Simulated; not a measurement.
# Photoemission of Si(111) with Cl on 50 % of the top atoms and H on the rest

What would XPS and angle-resolved spectra of Si(111) with Cl on 50 % of the top atoms and H on the rest look like?

Program: an electronic-structure code. Level of theory: DFT, PBE, plane-wave PAW, scalar-relativistic; PAW set soft_1. Results are calculated unless marked as measured.

## 1. The starting structure

The cell holds 32 atoms: 2 Cl, 6 H and 24 Si. Its edges and angles: a = 7.679 Å, b = 7.679 Å, c = 24.594 Å, α = 90.0°, β = 90.0°, γ = 60.0°. It derives from Si. How the cell was made: terminated face; group: Cl; share of top atoms: 0.5; rest: H; oxygen in back bonds: 0; lower face: H. Regions: ad, 4 atoms (2 Cl and 2 H); L1, 4 atoms (4 Si); L2, 4 atoms (4 Si); L3, 4 atoms (4 Si); mid, 4 atoms (4 Si); rest, 12 atoms (8 Si and 4 H). Vacuum lies along c.

## 2. Relaxing the atoms

The cut or typed positions aren't at rest, and spectra shift with geometry, so the relaxation comes first. 12 atoms are held to stand for the bulk. A dipole correction cancels the field between unlike faces.

input.yaml reads:

```yaml
crystal:
  lattice:
    - [7.6791796437, 0.0, 0.0]
    - [3.8395898218, 6.6503646517, 0.0]
    - [0.0, 0.0, 24.5937769138]
  atoms:
    - { symbol: Cl, position: [0.0, 0.0, 0.715375153] }
    - { symbol: Cl, position: [0.5, 0.0, 0.715375153] }
    - { symbol: H, position: [0.0, 0.5, 0.686506061] }
    - { symbol: H, position: [0.5, 0.5, 0.686506061] }
    - { symbol: Si, position: [0.0, 0.0, 0.630800912] }
    - { symbol: Si, position: [0.5, 0.0, 0.630800912] }
    - { symbol: Si, position: [0.0, 0.5, 0.630800912] }
    - { symbol: Si, position: [0.5, 0.5, 0.630800912] }
    - { symbol: Si, position: [0.833333333, 0.333333333, 0.598932973] }
    - { symbol: Si, position: [0.333333333, 0.333333333, 0.598932973] }
    - { symbol: Si, position: [0.833333333, 0.833333333, 0.598932973] }
    - { symbol: Si, position: [0.333333333, 0.833333333, 0.598932973] }
    - { symbol: Si, position: [0.833333333, 0.333333333, 0.503329155] }
    - { symbol: Si, position: [0.333333333, 0.333333333, 0.503329155] }
    - { symbol: Si, position: [0.833333333, 0.833333333, 0.503329155] }
    - { symbol: Si, position: [0.333333333, 0.833333333, 0.503329155] }
    - { symbol: Si, position: [0.166666667, 0.166666667, 0.471461216] }
    - { symbol: Si, position: [0.666666667, 0.166666667, 0.471461216] }
    - { symbol: Si, position: [0.166666667, 0.666666667, 0.471461216] }
    - { symbol: Si, position: [0.666666667, 0.666666667, 0.471461216] }
    - { symbol: Si, position: [0.166666667, 0.166666667, 0.375857398] }
    - { symbol: Si, position: [0.666666667, 0.166666667, 0.375857398] }
    - { symbol: Si, position: [0.166666667, 0.666666667, 0.375857398] }
    - { symbol: Si, position: [0.666666667, 0.666666667, 0.375857398] }
    - { symbol: Si, position: [0.0, 0.0, 0.343989458] }
    - { symbol: Si, position: [0.5, 0.0, 0.343989458] }
    - { symbol: Si, position: [0.0, 0.5, 0.343989458] }
    - { symbol: Si, position: [0.5, 0.5, 0.343989458] }
    - { symbol: H, position: [0.0, 0.0, 0.284624847] }
    - { symbol: H, position: [0.5, 0.0, 0.284624847] }
    - { symbol: H, position: [0.0, 0.5, 0.284624847] }
    - { symbol: H, position: [0.5, 0.5, 0.284624847] }
kpoints:
  mp_grid: { grid: [3, 3, 1] }
scf:
  occupations: { method: fermi_dirac, width: 0.02 }
  n_extra_bands: 23
hamiltonian:
  xc: pbe
  pseudopotentials: { kind: paw, paw: { folder: soft_1 } }
output:
  forces: true
  write_potential: true
  volumetric_format: []
efield:
  axis: 3
  dipole_correction: true
relax:
  f_tol: 0.03
  max_steps: 70
  constraints: [{ sites: [20, 21, 22, 23, 24, 25, 26, 27, 28, 29, 30, 31] }]
```

Launch:

```bash
$ dft run input.yaml --threads 4 --pin off --max-ram 11264MiB --backend cpu --events-out ev --progress --plain --runs-dir out
```

Numbers of over 12 decimals in the logs are rounded to 6 here.

What it wrote:

```text
scf.n_extra_bands = 23 over 58 filled bands (N_el = 116.0): the run solves 81 bands
Engine: dft, x86_64-unknown-linux-gnu
Pseudopotentials: kind: paw
Pseudopotential: Cl, paw, valence charge 7, recommended cutoff 420 eV (normal), soft_1/Cl.paw
Pseudopotential: H, paw, valence charge 1, recommended cutoff 420 eV (normal), soft_1/H.paw
Pseudopotential: Si, paw, valence charge 4, recommended cutoff 420 eV (normal), soft_1/Si.paw
Functional definition: PBE
  parameter kappa = 0.804
  parameter beta = 0.066725
  exchange = pbe_x(kappa = kappa, mu = beta*pi^2/3)
  correlation = pbe_c(beta = beta)
Crystal: 32 atoms, lattice volume = 1255.988 Å³
Basis set: ecut = 420 eV, 24521 PW (Γ), exchange–correlation on 108×108×360 points (8 copies of the dense FFT grid, shifted against one another)
Bands: 81, of which v1, the nominal top of the filled ones, is band 58 counted from 1 (57 counted from 0)
Symmetry: 4 space group operations
Space group: Pm (ITA 6), of the structure as read, at distance tolerance 1.1e-4 Å
k-points: 4 of 9 (time reversal used)
Non-local potential: Cl, projectors of the file, l = 0: 2, l = 1: 2, l = 2: 1
Non-local potential: H, projectors of the file, l = 0: 2, l = 1: 1
Non-local potential: Si, projectors of the file, l = 0: 2, l = 1: 2, l = 2: 1
PAW form: soft (Blöchl's): semilocal exchange-correlation on the pseudo side does not see the compensation charge
PAW one-centre angular grid: Cl, 110 points (default); XC on 64 Gauss nodes
PAW one-centre angular grid: H, 110 points (default); XC on 64 Gauss nodes
PAW one-centre angular grid: Si, 110 points (default); XC on 64 Gauss nodes
Initial density: superposition of atomic densities (neutral atoms: chi_scale 0, normalization atom)
Initial wavefunctions: pseudopotential atomic-orbital guess
Functional: x = pbe(κ = 0.804, μ = 0.219515), c = pbe(β = 0.066725)
SCF iter   1: F=—  HF=-17519.988164 eV  |F-HF|=—  |Δ(HF+E_count)|=         —  Δρ=3.80e-2  dr2=1.61e1  ethr=3.10e-3  p=0.000 e·Å  D=7.50e-7 V/Å  ΔV_dip=-0.00 eV  dr2_dipole=7.79e-5  V_vac-E_F(+/−)=6.29/6.29 eV  ⟨swp⟩=9.8  Hψ=2168  notcnv=0  defer=5
efield: sawtooth ramp at fractional position 0.9500 (placed from the atoms, in the widest stretch of the axis that holds none; the zero of the levels goes with the place), width 0.1000; the density the first Hamiltonian is built on has a dipole p = 0.000 e·Å; the dipole correction subtracts the counter field D = 7.50e-7 V/Å, which shifts the + side's vacuum level by -0.00 eV against the − side's; the planar-averaged density in the ramp window peaks in size at 1.7e-6 e/Å³
preconditioner: auto → Resta (q_TF=auto, 1.834 Å⁻¹)  ε∞=2.8  [insulator: Δε(μ)=1.364 eV  Ē_g=8.362 eV  σ=0.020 eV  W_gap=1.00  n_scr=134 (ndim 8)  ℏωp=11.3 eV  f_vac=0.471  D(μ)=0.00/eV (n_scr^D=0)  ε∞_Penn≈2.8  vacuum switching on, ρ_ref=5.1e-3 e/Å³]
SCF iter   2: F=—  HF=-17516.493598 eV  |F-HF|=—  |Δ(HF+E_count)|=    3.49e0  Δρ=1.89e-2  dr2=4.27e0  ethr=3.10e-3  p=-0.008 e·Å  D=-1.13e-3 V/Å  ΔV_dip=0.03 eV  dr2_dipole=9.83e-3  V_vac-E_F(+/−)=5.67/5.64 eV  ⟨swp⟩=3.0  Hψ=588  notcnv=0  defer=60
SCF iter   3: F=—  HF=-17515.453758 eV  |F-HF|=—  |Δ(HF+E_count)|=    1.04e0  Δρ=2.12e-3  dr2=2.98e-1  ethr=3.10e-3  p=-0.253 e·Å  D=-3.65e-2 V/Å  ΔV_dip=0.90 eV  dr2_dipole=4.06e-2  V_vac-E_F(+/−)=4.91/4.02 eV  ⟨swp⟩=3.5  Hψ=568  notcnv=0  defer=60
SCF iter   4: F=—  HF=-17515.434784 eV  |F-HF|=—  |Δ(HF+E_count)|=   1.90e-2  Δρ=1.12e-3  dr2=5.38e-2  ethr=2.57e-4  p=-0.130 e·Å  D=-1.87e-2 V/Å  ΔV_dip=0.46 eV  dr2_dipole=2.25e-2  V_vac-E_F(+/−)=4.85/4.39 eV  ⟨swp⟩=4.8  Hψ=520  notcnv=0  defer=54
SCF iter   5: F=—  HF=-17515.440342 eV  |F-HF|=—  |Δ(HF+E_count)|=   5.56e-3  Δρ=5.61e-4  dr2=2.30e-2  ethr=4.64e-5  p=-0.226 e·Å  D=-3.25e-2 V/Å  ΔV_dip=0.80 eV  dr2_dipole=4.51e-3  V_vac-E_F(+/−)=4.99/4.19 eV  ⟨swp⟩=5.0  Hψ=494  notcnv=0  defer=54
SCF iter   6: F=—  HF=-17515.438934 eV  |F-HF|=—  |Δ(HF+E_count)|=   1.41e-3  Δρ=1.94e-4  dr2=9.47e-4  ethr=1.98e-5  p=-0.206 e·Å  D=-2.97e-2 V/Å  ΔV_dip=0.73 eV  dr2_dipole=2.75e-5  V_vac-E_F(+/−)=4.89/4.16 eV  ⟨swp⟩=3.2  Hψ=429  notcnv=0  defer=54
SCF iter   7: F=—  HF=-17515.439114 eV  |F-HF|=—  |Δ(HF+E_count)|=   1.80e-4  Δρ=6.30e-5  dr2=1.16e-4  ethr=8.17e-7  p=-0.208 e·Å  D=-3.00e-2 V/Å  ΔV_dip=0.74 eV  dr2_dipole=6.25e-6  V_vac-E_F(+/−)=4.88/4.14 eV  ⟨swp⟩=2.0  Hψ=553  notcnv=0  defer=54
SCF iter   8: F=-17515.439167 eV  HF=-17515.439165 eV  |F-HF|=1.88e-6  |Δ(HF+E_count)|=   5.11e-5  Δρ=1.80e-5  dr2=5.01e-6  ethr=1.94e-8  p=-0.208 e·Å  D=-2.99e-2 V/Å  ΔV_dip=0.74 eV  dr2_dipole=1.75e-8  V_vac-E_F(+/−)=4.88/4.14 eV  ⟨swp⟩=12.0  Hψ=3061  notcnv=0
SCF 1 converged in 8 iterations: F = -17515.439167 eV  dr2 = 5.01e-6
  greatest PAW one-centre occupation: 0.906 electrons in one spin orbital (limit 2), on the Cl atom at site 1 (counted from 0), in its partial waves of l = 0
relax step   1: F+E_penalty+E_count = -17515.43916704 eV  Δ(F+E_penalty+E_count) = +0.000e0 eV  max|allowed force component| = 2.837e0 eV/Å  Δτ_max = 0.0000 Å  (8 SCF iters, dr2 threshold 2.25e-5 eV, accepted)
Initial density: handed on by an earlier stage of this run
Initial wavefunctions: those handed on with the density
iter 1 solved again at ethr=1.19e-4 eV; its pass at ethr=3.10e-3 eV (dr2=1.38e-1 eV) is discarded
SCF iter   1: F=—  HF=-17515.760678 eV  |F-HF|=—  |Δ(HF+E_count)|=         —  Δρ=4.03e-3  dr2=1.39e-1  ethr=1.19e-4  p=-0.208 e·Å  D=-2.99e-2 V/Å  ΔV_dip=0.74 eV  dr2_dipole=1.45e-3  V_vac-E_F(+/−)=4.85/4.11 eV  ⟨swp⟩=2.0  Hψ=1224  notcnv=0  defer=52
efield: sawtooth ramp at fractional position 0.9500 (handed on by an earlier solve), width 0.1000; the density the first Hamiltonian is built on has a dipole p = -0.208 e·Å; the dipole correction subtracts the counter field D = -2.99e-2 V/Å, which shifts the + side's vacuum level by +0.74 eV against the − side's; the planar-averaged density in the ramp window peaks in size at 1.7e-6 e/Å³
preconditioner: auto → Resta (q_TF=auto, 1.834 Å⁻¹)  ε∞=3.0  [insulator: Δε(μ)=1.065 eV  Ē_g=7.795 eV  σ=0.020 eV  W_gap=1.00  n_scr=134 (ndim 8)  ℏωp=11.1 eV  f_vac=0.491  D(μ)=0.00/eV (n_scr^D=0)  ε∞_Penn≈3.0  vacuum switching on, ρ_ref=4.4e-3 e/Å³]
SCF iter   2: F=—  HF=-17515.735673 eV  |F-HF|=—  |Δ(HF+E_count)|=   2.50e-2  Δρ=1.94e-3  dr2=2.89e-2  ethr=1.19e-4  p=-0.233 e·Å  D=-3.36e-2 V/Å  ΔV_dip=0.83 eV  dr2_dipole=1.52e-4  V_vac-E_F(+/−)=4.93/4.10 eV  ⟨swp⟩=2.2  Hψ=419  notcnv=0  defer=52
[...]
SCF iter   3: F=—  HF=-17515.788525 eV  |F-HF|=—  |Δ(HF+E_count)|=   7.08e-6  Δρ=3.56e-5  dr2=9.29e-5  ethr=1.47e-7  p=-0.231 e·Å  D=-3.33e-2 V/Å  ΔV_dip=0.82 eV  dr2_dipole=3.93e-5  V_vac-E_F(+/−)=4.94/4.12 eV  ⟨swp⟩=2.0  Hψ=425  notcnv=0  defer=52
SCF iter   4: F=—  HF=-17515.788026 eV  |F-HF|=—  |Δ(HF+E_count)|=   4.99e-4  Δρ=1.09e-5  dr2=5.02e-6  ethr=8.01e-8  p=-0.234 e·Å  D=-3.37e-2 V/Å  ΔV_dip=0.83 eV  dr2_dipole=2.43e-6  V_vac-E_F(+/−)=4.94/4.11 eV  ⟨swp⟩=2.0  Hψ=334  notcnv=0  defer=52
SCF iter   5: F=—  HF=-17515.788025 eV  |F-HF|=—  |Δ(HF+E_count)|=   3.22e-7  Δρ=3.81e-6  dr2=2.83e-7  ethr=4.33e-9  p=-0.233 e·Å  D=-3.36e-2 V/Å  ΔV_dip=0.83 eV  dr2_dipole=6.38e-10  V_vac-E_F(+/−)=4.94/4.11 eV  ⟨swp⟩=2.0  Hψ=393  notcnv=0  defer=52
SCF iter   6: F=-17515.788026 eV  HF=-17515.788026 eV  |F-HF|=2.59e-9  |Δ(HF+E_count)|=   6.44e-8  Δρ=1.36e-6  dr2=4.24e-8  ethr=8.62e-11  p=-0.233 e·Å  D=-3.36e-2 V/Å  ΔV_dip=0.83 eV  dr2_dipole=1.88e-9  V_vac-E_F(+/−)=4.94/4.11 eV  ⟨swp⟩=11.0  Hψ=2439  notcnv=0
SCF 4 converged in 6 iterations: F = -17515.788026 eV  dr2 = 4.24e-8
relax step   4: F+E_penalty+E_count = -17515.78802552 eV  Δ(F+E_penalty+E_count) = -1.149e-3 eV  max|allowed force component| = 1.660e-2 eV/Å  Δτ_max = 0.0107 Å  (6 SCF iters, accepted)
NSCF: frozen V_eff on 4 k-points
the band table was solved once a step of the walk had ended and its energy, with any forces and stress, was formed, with the checks that follow a solve (2365 applications of the Hamiltonian). They found nothing against the state; the energy, forces and stress were not computed again (output.eigenvalues in the input reference)
WARN: The output density's exchange-correlation potential varies sharply where the density is thin. Do not read a vacuum level from v_tot or v_xc, or from such a field of the output density. On a cell that repeats whose density bears no net charge and no dipole along the vacuum's axis use v_es (v_loc + v_h of the components); under efield.dipole_correction with no amplitude use v_es + v_field, which holds any externa [...]
SCF converged after 6 iterations
Free energy (F): -17515.788026 eV
Harris-Foulkes:  -17515.788026 eV  (|F-HF|=2.59e-9)
Internal energy: -17515.788026 eV  (E = F + TS)
E sigma→0 (E₀):  -17515.788026 eV
Fermi energy:    0.168405 eV
Dipole field:    D = -0.033610 V/Å  (p = -0.233287 e·Å, saw-weighted, corrected)
Work function:   Φ+ = 4.9392 eV   Φ− = 4.1126 eV
Levels:          The Fermi level and band energies are counted from a zero that moves with the ramp; work functions are not
--- Per-component energies (eV) ---
  E_band       = -645.794831
  E_kinetic    = 1360.257995
  E_local      = -30053.090791  (includes V_loc(G=0)·N_el)
  E_nonlocal   = 613.239498
  E_hartree    = 14462.406859
  E_xc         = -1619.731201
  E_vxc        = -1442.659953  (∫ρ·V_xc dr)
  E_paw        = -13600.544993  (= ΣΔE_a)
  E_vpaw       = -49.508471  (= ΣTr[D̂ρ^β])
  E_aug_tail   = -0.004827  (compensation charges beyond the density's cutoff)
  E_efield     = 0.003920  (sawtooth field / dipole correction)
  E_vefield    = 1.173317  (∫n·V_field dr)
  E_ewald      = 11321.675514
  E_smearing   = -0.000000  (= −TS)
  E_closure    = -0.000000  (closes the sum)
  Σ components = -17515.788026   (vs F -17515.788026, Δ=0.00e0)
--- Forces (eV/Å), atoms counted from 1 ---
  atom   1  Cl     0.00000000    -0.00096922    -0.00447412
  atom   2  Cl     0.00000000    -0.00096922    -0.00447412
  atom   3  H     -0.00000000     0.00088983    -0.00092685
  atom   4  H     -0.00000000     0.00088983    -0.00092685
  atom   5  Si    -0.00000000     0.00164056     0.01660188
  atom   6  Si    -0.00000000     0.00164056     0.01660188
  atom   7  Si     0.00000000    -0.00013254    -0.00174299
  atom   8  Si     0.00000000    -0.00013254    -0.00174299
  atom   9  Si     0.00000000    -0.00216084    -0.00657686
  atom  10  Si     0.00000000    -0.00216084    -0.00657686
  atom  11  Si    -0.00000000     0.00209912    -0.00271121
  atom  12  Si    -0.00000000     0.00209912    -0.00271121
  atom  13  Si    -0.00000000     0.00081138     0.00110672
  atom  14  Si    -0.00000000     0.00081138     0.00110672
  atom  15  Si     0.00000000    -0.00252387    -0.00095766
  atom  16  Si     0.00000000    -0.00252387    -0.00095766
  atom  17  Si    -0.00000000     0.00103961    -0.00352094
  atom  18  Si    -0.00000000     0.00103961    -0.00352094
  atom  19  Si     0.00000000    -0.00072774    -0.00066602
  atom  20  Si     0.00000000    -0.00072774    -0.00066602
  atom  21  Si    -0.00000000     0.00286986    -0.06394707
  atom  22  Si    -0.00000000     0.00286986    -0.06394707
  atom  23  Si     0.00000000    -0.00291741    -0.08423922
  atom  24  Si     0.00000000    -0.00291741    -0.08423922
  atom  25  Si     0.00000000    -0.00205846     0.85182816
  atom  26  Si     0.00000000    -0.00205846     0.85182816
  atom  27  Si    -0.00000000     0.00179087     0.84575998
  atom  28  Si    -0.00000000     0.00179087     0.84575998
  atom  29  H     -0.00000000     0.00048654    -0.77255097
  atom  30  H     -0.00000000     0.00048654    -0.77255097
  atom  31  H      0.00000000    -0.00012317    -0.77303053
  atom  32  H      0.00000000    -0.00012317    -0.77303053
  max |Σ_I F_I| component: 9.55e-5 eV/Å
--- Band table (eV) ---
  k-point 0: bands = [... 54 lower, -0.8206, -0.7966, -0.3886, -0.3689, 0.7122, 0.7230, 0.7353, 1.2003, ... 19 higher]
  k-point 1: bands = [... 54 lower, -1.6787, -1.3989, -1.2456, -0.7533, 0.8650, 1.4729, 1.4845, 1.6653, ... 19 higher]
  k-point 2: bands = [... 54 lower, -1.6449, -1.3936, -1.2980, -0.7761, 0.8642, 1.4610, 1.5412, 1.6092, ... 19 higher]
  k-point 3: bands = [... 54 lower, -2.0027, -1.6679, -1.5864, -1.4989, 1.7671, 1.9706, 2.1838, 2.2252, ... 19 higher]
--- Relaxed structure (4 steps of the walk, 4 accepted, 0 SCFs on fresh bases) ---
  F+E_penalty+E_count = -17515.78802552 eV   max|allowed force component| = 1.660e-2 eV/Å
  atoms:
    - { symbol: Cl, position: [0.000194514, -0.000389028, 0.716185] }
    - { symbol: Cl, position: [0.500195, -0.000389028, 0.716185] }
    - { symbol: H, position: [-0.000272021, 0.500544, 0.693829] }
    - { symbol: H, position: [0.499728, 0.500544, 0.693829] }
    - { symbol: Si, position: [-0.00017921, 0.000358419, 0.631154] }
    - { symbol: Si, position: [0.499821, 0.000358419, 0.631154] }
    - { symbol: Si, position: [0.000296249, 0.499408, 0.632880] }
    - { symbol: Si, position: [0.500296, 0.499408, 0.632880] }
    - { symbol: Si, position: [0.832493, 0.335015, 0.600658] }
    - { symbol: Si, position: [0.332493, 0.335015, 0.600658] }
    - { symbol: Si, position: [0.834280, 0.831439, 0.600380] }
    - { symbol: Si, position: [0.334280, 0.831439, 0.600380] }
    - { symbol: Si, position: [0.833362, 0.333276, 0.504498] }
    - { symbol: Si, position: [0.333362, 0.333276, 0.504498] }
    - { symbol: Si, position: [0.833238, 0.833524, 0.504193] }
    - { symbol: Si, position: [0.333238, 0.833524, 0.504193] }
    - { symbol: Si, position: [0.166523, 0.166954, 0.471894] }
    - { symbol: Si, position: [0.666523, 0.166954, 0.471894] }
    - { symbol: Si, position: [0.166745, 0.666510, 0.471804] }
    - { symbol: Si, position: [0.666745, 0.666510, 0.471804] }
    - { symbol: Si, position: [0.166667, 0.166667, 0.375857] }
    - { symbol: Si, position: [0.666667, 0.166667, 0.375857] }
    - { symbol: Si, position: [0.166667, 0.666667, 0.375857] }
    - { symbol: Si, position: [0.666667, 0.666667, 0.375857] }
    - { symbol: Si, position: [0.0, 0.0, 0.343989] }
    - { symbol: Si, position: [0.500000, 0.0, 0.343989] }
    - { symbol: Si, position: [-2.7755575615628914e-17, 0.500000, 0.343989] }
    - { symbol: Si, position: [0.5, 0.500000, 0.343989] }
    - { symbol: H, position: [0.0, 0.0, 0.284625] }
    - { symbol: H, position: [0.500000, 0.0, 0.284625] }
    - { symbol: H, position: [-2.7755575615628914e-17, 0.500000, 0.284625] }
    - { symbol: H, position: [0.5, 0.500000, 0.284625] }
```

Run time: 2 min. Hardware: 4 threads of Intel Xeon at 2.50GHz (Skylake/Cascade Lake), shared host; peak memory 2.2 GiB.

Step by step:

| step | energy less that of the first step (eV) | largest force component (eV/Å) |
| --- | --- | --- |
| 1 | 0.0000 | 2.8374 |
| 2 | -0.2911 | 1.0790 |
| 3 | -0.3477 | 0.0962 |
| 4 | -0.3489 | 0.0166 |

Forces are held to the 4 operations that the run works with; a distortion that breaks them can't arise in this run.

The atoms that moved most (Å):

| atom | dx | dy | dz | length |
| --- | --- | --- | --- | --- |
| H4 | 0.000 | 0.004 | 0.180 | 0.180 |
| H3 | 0.000 | 0.004 | 0.180 | 0.180 |
| Si7 | 0.000 | -0.004 | 0.051 | 0.051 |
| Si8 | 0.000 | -0.004 | 0.051 | 0.051 |
| Si10 | 0.000 | 0.011 | 0.042 | 0.044 |
| Si9 | 0.000 | 0.011 | 0.042 | 0.044 |
| Si12 | 0.000 | -0.013 | 0.036 | 0.038 |
| Si11 | 0.000 | -0.013 | 0.036 | 0.038 |

Numbers from this step:

* free energy: -17515.7880 eV
* Fermi energy: 0.1684 eV
* symmetry operations: 4
* gap on the k-mesh: 1.081 eV
* ionisation potential, upper face: 5.477 eV
* upper vacuum level less the lowest empty level (Kohn–Sham affinity): 4.396 eV
* ionisation potential, lower face: 4.650 eV

The relaxation ends 11 meV an atom lower, with a largest force component of 0.017 eV/Å on the free atoms.

(Continued in part 2 of 4.)

[Logs are printed without paths, hosts, clocks, repeated set-up lines and the standing remarks that a program may print on its own settings, such as how far it seeks lower states.]

[Hosts, paths, dates, database ids (printed as entryN), source tags and the programs' standing remarks are cut or masked in the printed files.]

[Maps of the electrostatic potential energy from the program leave out the sawtooth potential of an applied field or a dipole correction, so their vacuum need not be flat; work functions include it.]
